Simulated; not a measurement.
Theory: DFT PBE, scalar-relativistic, plane waves, PAW. Settings: cutoff 420 eV, Γ-centred meshes spaced at most about 0.3 Å⁻¹, and about 0.25 Å⁻¹ or finer for metals (2π included), Gaussian smearing. No spin polarisation.

All energies are static (0 K, no zero-point motion).

Problem. Order these relaxed structures of Ta2W by energy, lowest first, with the energy over the lowest of them.
A.

```xyz
3
Lattice="0.0000 2.3377 6.8871 1.6250 0.0000 6.8871 1.6250 2.3377 0.0000" Properties=species:S:1:pos:R:3 pbc="T T T"
Ta    1.6250    2.3377    2.2504
Ta    1.6250    2.3377   11.5239
W     1.6250    2.3377    6.8871
```

B.

```xyz
3
Lattice="4.8151 0.0000 0.0000 -2.4075 4.1700 0.0000 0.0000 0.0000 2.6534" Properties=species:S:1:pos:R:3 pbc="T T T"
Ta    0.0000    2.7800    1.3267
Ta    2.4075    1.3900    1.3267
W     0.0000    0.0000    0.0000
```

Solution. A (0 meV/atom), B (349 meV/atom). Forms: A Fmmm; B P6/mmm. Counting all near atoms (those within 1.25 times the shortest distance at each site; a plus sign parts nearer from farther groups): A has Ta 8+6, W 8+6; B has Ta 5+6, W 2+12. Origin: A, invented, then shaken at random and relaxed again; B, invented. The lowest form computed isn't among them: it has the MoSi2 (C11b) type, space group I4/mmm (No. 139), 17.5 Å³/atom and lies 38 meV/atom below the best shown.

Spin–orbit coupling, which can matter for Ta and W, is left out. Cells relaxed within their symmetry can be saddle points. Some structure types and database cells were kept out of the candidates from the start, so a known form may be missing.
